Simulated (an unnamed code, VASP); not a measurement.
## Si27C26 (V_C): VASP beside the unnamed code

Aim: how closely do two programs agree when they are given the same cell, functional and k mesh? Of the first pair: The structure shown is the start of the unnamed-code relaxation below; VASP solves that cell, so the two are compared at the walk's first step.

Method: plane waves, with VASP 6.6.1 beside it; r2SCAN, in the unnamed code.

**1. The structure**

The cell holds 53 atoms: 27 Si and 26 C. Its edges and angles: a = 8.964 Å, b = 8.964 Å, c = 8.964 Å, α = 60.0°, β = 60.0°, γ = 60.0°. It derives from SiC (SiC (F-43m)). Nearest the centre at fractional (0.417, 0.417, 0.417): Si14 at 1.81 Å, Si15 at 1.81 Å, Si17 at 1.83 Å, Si23 at 1.85 Å, C33 at 2.94 Å, C35 at 2.94 Å, C32 at 2.98 Å, C46 at 2.98 Å. The cell carries charge +2.

**2. The unnamed code: relaxation, r2SCAN**

The unnamed code runs on its PAW soft_1 files.

The two programs are compared at the cell with which this relaxation starts, whose forces are those of its first step.

Contents of input.yaml:

```yaml
crystal:
  lattice:
    - [0.0, 6.33884207, 6.33884207]
    - [6.33884207, 0.0, 6.33884207]
    - [6.33884207, 6.33884207, 0.0]
  atoms:
    - { symbol: Si, position: [0.0, 0.0, 0.0] }
    - { symbol: C, position: [0.08333333, 0.08333333, 0.08333333] }
    - { symbol: Si, position: [0.0, 0.0, 0.33333333] }
    - { symbol: C, position: [0.08333333, 0.08333333, 0.41666667] }
    - { symbol: Si, position: [0.0, 0.0, 0.66666667] }
    - { symbol: C, position: [0.08333333, 0.08333333, 0.75] }
    - { symbol: Si, position: [0.0, 0.33333333, 0.0] }
    - { symbol: C, position: [0.08333333, 0.41666667, 0.08333333] }
    - { symbol: Si, position: [0.0, 0.33333333, 0.33333333] }
    - { symbol: C, position: [0.08333333, 0.41666667, 0.41666667] }
    - { symbol: Si, position: [0.0, 0.33333333, 0.66666667] }
    - { symbol: C, position: [0.08333333, 0.41666667, 0.75] }
    - { symbol: Si, position: [0.0, 0.66666667, 0.0] }
    - { symbol: C, position: [0.08333333, 0.75, 0.08333333] }
    - { symbol: Si, position: [0.0, 0.66666667, 0.33333333] }
    - { symbol: C, position: [0.08333333, 0.75, 0.41666667] }
    - { symbol: Si, position: [0.0, 0.66666667, 0.66666667] }
    - { symbol: C, position: [0.08333333, 0.75, 0.75] }
    - { symbol: Si, position: [0.33333333, 0.0, 0.0] }
    - { symbol: C, position: [0.41666667, 0.08333333, 0.08333333] }
    - { symbol: Si, position: [0.33333333, 0.0, 0.33333333] }
    - { symbol: C, position: [0.41666667, 0.08333333, 0.41666667] }
    - { symbol: Si, position: [0.33333333, 0.0, 0.66666667] }
    - { symbol: C, position: [0.41666667, 0.08333333, 0.75] }
    - { symbol: Si, position: [0.33333333, 0.33333333, 0.0] }
    - { symbol: C, position: [0.41666667, 0.41666667, 0.08333333] }
    - { symbol: Si, position: [0.33333333, 0.33333333, 0.33333333] }
    - { symbol: Si, position: [0.33333333, 0.33333333, 0.66666667] }
    - { symbol: C, position: [0.41666667, 0.41666667, 0.75] }
    - { symbol: Si, position: [0.33333333, 0.66666667, 0.0] }
    - { symbol: C, position: [0.41666667, 0.75, 0.08333333] }
    - { symbol: Si, position: [0.33333333, 0.66666667, 0.33333333] }
    - { symbol: C, position: [0.41666667, 0.75, 0.41666667] }
    - { symbol: Si, position: [0.33333333, 0.66666667, 0.66666667] }
    - { symbol: C, position: [0.41666667, 0.75, 0.75] }
    - { symbol: Si, position: [0.66666667, 0.0, 0.0] }
    - { symbol: C, position: [0.75, 0.08333333, 0.08333333] }
    - { symbol: Si, position: [0.66666667, 0.0, 0.33333333] }
    - { symbol: C, position: [0.75, 0.08333333, 0.41666667] }
    - { symbol: Si, position: [0.66666667, 0.0, 0.66666667] }
    - { symbol: C, position: [0.75, 0.08333333, 0.75] }
    - { symbol: Si, position: [0.66666667, 0.33333333, 0.0] }
    - { symbol: C, position: [0.75, 0.41666667, 0.08333333] }
    - { symbol: Si, position: [0.66666667, 0.33333333, 0.33333333] }
    - { symbol: C, position: [0.75, 0.41666667, 0.41666667] }
    - { symbol: Si, position: [0.66666667, 0.33333333, 0.66666667] }
    - { symbol: C, position: [0.75, 0.41666667, 0.75] }
    - { symbol: Si, position: [0.66666667, 0.66666667, 0.0] }
    - { symbol: C, position: [0.75, 0.75, 0.08333333] }
    - { symbol: Si, position: [0.66666667, 0.66666667, 0.33333333] }
    - { symbol: C, position: [0.75, 0.75, 0.41666667] }
    - { symbol: Si, position: [0.66666667, 0.66666667, 0.66666667] }
    - { symbol: C, position: [0.75, 0.75, 0.75] }
  host:
    repeats: [3, 3, 3]
    atoms:
      - { symbol: Si, position: [0.0, 0.0, 0.0] }
      - { symbol: C, position: [0.25, 0.25, 0.25] }
total_charge: 2
basis:
  ecutwfc: 500
  xc_grid: 2
hamiltonian:
  xc: r2scan
  pseudopotentials: { kind: paw, paw: { folder: soft_1 } }
kpoints:
  mp_grid: { grid: [2, 2, 2], shift: [0.5, 0.5, 0.5] }
scf:
  occupations: { method: fixed }
  max_iter: 60
output:
  forces: true
  charged_corrections:
    epsilon: 7.06
    static_epsilon: 10.43
    defect_position: [0.416667, 0.416667, 0.416667]
relax:
  f_tol: 0.02
  max_steps: 80
  random_displacement: { amplitude: 0.05, seed: 111 }
checkpoint:
  write: "../qp2.relax.run"
  compress: false
  write_wavefunctions: true
  write_every: 100000
```

Launch:

```
dft run input.yaml --threads 4 --pin off --max-ram 7536MiB --backend cpu --events-out ev --progress --plain --runs-dir out
```

Numbers of over 12 decimals in the logs are rounded to 6 here.

What it wrote:

```text
Engine: dft, x86_64-unknown-linux-gnu
Pseudopotentials: kind: paw
Pseudopotential: Si, paw, valence charge 4, recommended cutoff 500 eV (meta_gga), soft_1/Si.paw
Pseudopotential: C, paw, valence charge 4, recommended cutoff 500 eV (meta_gga), soft_1/C.paw
Functional definition: r2SCAN
  parameter k0 = 0.174
  parameter k1 = 0.065
  parameter a1 = 4.9479
  exchange = r2scan_x(k0 = k0, k1 = k1, a1 = a1)
  correlation = r2scan_c
Crystal: 53 atoms, lattice volume = 509.401 Å³
Basis set: ecut = 500 eV, 12939 PW (Γ), exchange–correlation on 144×144×144 points (8 copies of the dense FFT grid, shifted against one another)
Bands: 158, of which v1, the nominal top of the filled ones, is band 105 counted from 1 (104 counted from 0)
Symmetry: 1 space group operations
k-points: 4 of 8 (time reversal used)
Non-local potential: Si, projectors of the file, l = 0: 2, l = 1: 2, l = 2: 1
Non-local potential: C, projectors of the file, l = 0: 2, l = 1: 2, l = 2: 1
PAW form: soft (Blöchl's): semilocal exchange-correlation on the pseudo side does not see the compensation charge
PAW frozen core: Si, regenerated for the run's functional (the file was generated under x = pbe(κ = 0.804, μ = 0.219515), c = pbe(β = 0.066725))
PAW frozen core: C, regenerated for the run's functional (the file was generated under x = pbe(κ = 0.804, μ = 0.219515), c = pbe(β = 0.066725))
PAW one-centre angular grid: Si, 302 points (default); XC on 160 Gauss nodes
PAW one-centre angular grid: C, 302 points (default); XC on 219 of its mesh's 2255 points in the sphere
Initial density: superposition of atomic densities (chi_scale 0.1, normalization cell, long waves kept (reshape's long-wave potential 0.08 eV rms))
Initial wavefunctions: pseudopotential atomic-orbital guess
Functional: x = r2scan, c = r2scan; τ floored in thin density (d = 2e-4 eV/Å³)
SCF iter   1: F=—  HF=-23866.941025 eV  |F-HF|=—  |Δ(HF+E_count)|=         —  Δρ=1.55e-1  dr2=1.52e2  dr2_τ=1.69e1  ethr=3.10e-3  ⟨swp⟩=5.0  Hψ=2221  notcnv=0  defer=200
preconditioner: auto → Resta (q_TF=auto, 2.354 Å⁻¹)  ε∞=3.8  [insulator: Δε(μ)=3.258 eV  Ē_g=14.282 eV  n_scr=112 (ndim 8)  ℏωp=23.8 eV  f_vac=0.000  ε∞_Penn≈3.8]
SCF iter   2: F=—  HF=-23827.529202 eV  |F-HF|=—  |Δ(HF+E_count)|=    3.94e1  Δρ=5.52e-2  dr2=1.55e1  dr2_τ=1.70e0  ethr=3.10e-3  ⟨swp⟩=4.0  Hψ=1377  notcnv=0  defer=203
SCF iter   3: F=—  HF=-23827.614218 eV  |F-HF|=—  |Δ(HF+E_count)|=   8.50e-2  Δρ=1.96e-2  dr2=1.26e0  dr2_τ=4.59e-2  ethr=3.10e-3  ⟨swp⟩=3.0  Hψ=914  notcnv=0  defer=200
SCF iter   4: F=—  HF=-23827.897236 eV  |F-HF|=—  |Δ(HF+E_count)|=   2.83e-1  Δρ=2.09e-3  dr2=2.64e-2  dr2_τ=1.74e-3  ethr=5.98e-4  ⟨swp⟩=3.5  Hψ=983  notcnv=0  defer=203
SCF iter   5: F=—  HF=-23827.895796 eV  |F-HF|=—  |Δ(HF+E_count)|=   1.44e-3  Δρ=5.37e-4  dr2=1.43e-3  dr2_τ=9.58e-5  ethr=1.26e-5  ⟨swp⟩=3.0  Hψ=770  notcnv=0  defer=204
SCF iter   6: F=—  HF=-23827.896487 eV  |F-HF|=—  |Δ(HF+E_count)|=   6.90e-4  Δρ=1.32e-4  dr2=6.73e-5  dr2_τ=7.55e-6  ethr=6.81e-7  ⟨swp⟩=2.0  Hψ=858  notcnv=0  defer=204
SCF iter   7: F=-23827.896510 eV  HF=-23827.896514 eV  |F-HF|=3.63e-6  |Δ(HF+E_count)|=   2.72e-5  Δρ=3.81e-5  dr2=8.14e-6  dr2_τ=8.97e-7  ethr=4.76e-9  ⟨swp⟩=5.0  Hψ=2209  notcnv=0
SCF 1 converged in 7 iterations: F = -23827.896510 eV  dr2 = 8.14e-6
  greatest PAW one-centre occupation: 0.678 electrons in one spin orbital (limit 2), on the C atom at site 9 (counted from 0), in its partial waves of l = 0
relax step   1: F+E_penalty+E_count = -23827.89651031 eV  Δ(F+E_penalty+E_count) = +0.000e0 eV  max|allowed force component| = 2.573e0 eV/Å  Δτ_max = 0.0000 Å  (7 SCF iters, dr2 threshold 1.00e-5 eV, accepted)
Initial density: handed on by an earlier stage of this run
Initial wavefunctions: those handed on with the density
iter 1 solved again at ethr=2.34e-4 eV; its pass at ethr=3.10e-3 eV (dr2=4.92e-1 eV) is discarded
SCF iter   1: F=—  HF=-23829.930326 eV  |F-HF|=—  |Δ(HF+E_count)|=         —  Δρ=8.22e-3  dr2=4.97e-1  dr2_τ=2.98e-1  ethr=2.34e-4  ⟨swp⟩=1.2  Hψ=2250  notcnv=0  defer=200
preconditioner: auto → Resta (q_TF=auto, 2.354 Å⁻¹)  ε∞=4.2  [insulator: Δε(μ)=1.741 eV  Ē_g=13.249 eV  n_scr=112 (ndim 8)  ℏωp=23.8 eV  f_vac=0.000  ε∞_Penn≈4.2]
SCF iter   2: F=—  HF=-23829.870426 eV  |F-HF|=—  |Δ(HF+E_count)|=   5.99e-2  Δρ=4.18e-3  dr2=1.08e-1  dr2_τ=1.05e-3  ethr=2.34e-4  ⟨swp⟩=2.8  Hψ=691  notcnv=0  defer=204
SCF iter   3: F=—  HF=-23829.850363 eV  |F-HF|=—  |Δ(HF+E_count)|=   2.01e-2  Δρ=7.73e-4  dr2=2.56e-3  dr2_τ=2.57e-4  ethr=5.16e-5  ⟨swp⟩=3.0  Hψ=778  notcnv=0  defer=204
SCF iter   4: F=—  HF=-23829.851032 eV  |F-HF|=—  |Δ(HF+E_count)|=   6.69e-4  Δρ=2.35e-4  dr2=2.68e-4  dr2_τ=2.61e-5  ethr=1.22e-6  ⟨swp⟩=2.0  Hψ=1014  notcnv=0  defer=204
[...]
k-point 2: bands = [... 101 lower, 9.5725, 9.6738, 9.9062, 10.0711, 12.1623, 12.5699, 12.9680, 13.0404, ... 49 higher]
  k-point 3: bands = [... 101 lower, 9.5724, 9.6739, 9.9062, 10.0712, 12.1622, 12.5699, 12.9681, 13.0404, ... 49 higher]
--- Relaxed structure (5 steps of the walk, 5 accepted, 0 SCFs on fresh bases) ---
  F+E_penalty+E_count = -23830.36907268 eV   max|allowed force component| = 3.640e-3 eV/Å
  atoms:
    - { symbol: Si, position: [7.23843318699935e-5, -0.000733435, -0.000663163] }
    - { symbol: C, position: [0.083602, 0.082800, 0.082870] }
    - { symbol: Si, position: [0.00132842, 0.000525836, 0.332035] }
    - { symbol: C, position: [0.083563, 0.082751, 0.416873] }
    - { symbol: Si, position: [7.67088793616931e-5, -0.000726301, 0.667341] }
    - { symbol: C, position: [0.083693, 0.082886, 0.749766] }
    - { symbol: Si, position: [0.0013309, 0.331973, 0.000591906] }
    - { symbol: C, position: [0.083564, 0.416798, 0.082832] }
    - { symbol: Si, position: [0.0014231, 0.331887, 0.331960] }
    - { symbol: C, position: [0.084104, 0.417471, 0.417552] }
    - { symbol: Si, position: [-0.000728225, 0.331418, 0.667698] }
    - { symbol: C, position: [0.084140, 0.417477, 0.746972] }
    - { symbol: Si, position: [7.826710348396437e-5, 0.667271, -0.000658143] }
    - { symbol: C, position: [0.083692, 0.749692, 0.082961] }
    - { symbol: Si, position: [-0.00072852, 0.667620, 0.331485] }
    - { symbol: C, position: [0.084132, 0.746896, 0.417550] }
    - { symbol: Si, position: [-0.000745542, 0.667609, 0.667680] }
    - { symbol: C, position: [0.083704, 0.749697, 0.749771] }
    - { symbol: Si, position: [0.332772, 0.00053696, 0.000582648] }
    - { symbol: C, position: [0.417604, 0.082757, 0.082830] }
    - { symbol: Si, position: [0.332697, 0.000605145, 0.331956] }
    - { symbol: C, position: [0.418285, 0.083281, 0.417551] }
    - { symbol: Si, position: [0.332221, -0.00153232, 0.667694] }
    - { symbol: C, position: [0.418279, 0.083343, 0.746964] }
    - { symbol: Si, position: [0.332696, 0.331893, 0.000684874] }
    - { symbol: C, position: [0.418281, 0.417473, 0.083384] }
    - { symbol: Si, position: [0.330415, 0.329594, 0.329690] }
    - { symbol: Si, position: [0.330366, 0.329576, 0.676491] }
    - { symbol: C, position: [0.418366, 0.417558, 0.746917] }
    - { symbol: Si, position: [0.332219, 0.667624, -0.00146058] }
    - { symbol: C, position: [0.418278, 0.746901, 0.083407] }
    - { symbol: Si, position: [0.330349, 0.676463, 0.329616] }
    - { symbol: C, position: [0.418369, 0.746823, 0.417632] }
    - { symbol: Si, position: [0.332220, 0.667668, 0.667744] }
    - { symbol: C, position: [0.417459, 0.749544, 0.749625] }
    - { symbol: Si, position: [0.668075, -0.000723697, -0.00065953] }
    - { symbol: C, position: [0.750500, 0.082886, 0.082960] }
    - { symbol: Si, position: [0.668430, -0.00153619, 0.331483] }
    - { symbol: C, position: [0.747701, 0.083332, 0.417548] }
    - { symbol: Si, position: [0.668409, -0.00154212, 0.667677] }
    - { symbol: C, position: [0.750503, 0.082901, 0.749770] }
    - { symbol: Si, position: [0.668429, 0.331416, -0.00145799] }
    - { symbol: C, position: [0.747698, 0.417478, 0.083416] }
    - { symbol: Si, position: [0.677270, 0.329552, 0.329625] }
    - { symbol: C, position: [0.747650, 0.417558, 0.417635] }
    - { symbol: Si, position: [0.668475, 0.331417, 0.667746] }
    - { symbol: C, position: [0.750352, 0.416654, 0.749628] }
    - { symbol: Si, position: [0.668412, 0.667614, -0.00147732] }
    - { symbol: C, position: [0.750504, 0.749700, 0.082971] }
    - { symbol: Si, position: [0.668480, 0.667669, 0.331482] }
    - { symbol: C, position: [0.750352, 0.749541, 0.416732] }
    - { symbol: Si, position: [0.667101, 0.666299, 0.666373] }
    - { symbol: C, position: [0.750329, 0.749530, 0.749604] }
```

Wall time 44 s (4 threads of Intel Xeon 6975P-C (Granite Rapids), shared host); peak memory 2.5 GiB.

Reading the cycles: dr2 is the Hartree energy of the density residual (eV), the measure of convergence; HF is the Harris–Foulkes estimate of the energy, which meets the free energy F at convergence.

[end of part 1 of 2]

[Lines on the potential files, build, host, timing and source positions are cut from VASP's logs without a mark.]

[Logs are printed without paths, hosts, clocks, repeated set-up lines and the standing remarks that a program may print on its own settings, such as how far it seeks lower states.]

[Hosts, paths, dates, database ids (printed as entryN), source tags and the programs' standing remarks are cut or masked in the printed files.]

[VASP runs that did not converge can be left out without a line of their own.]
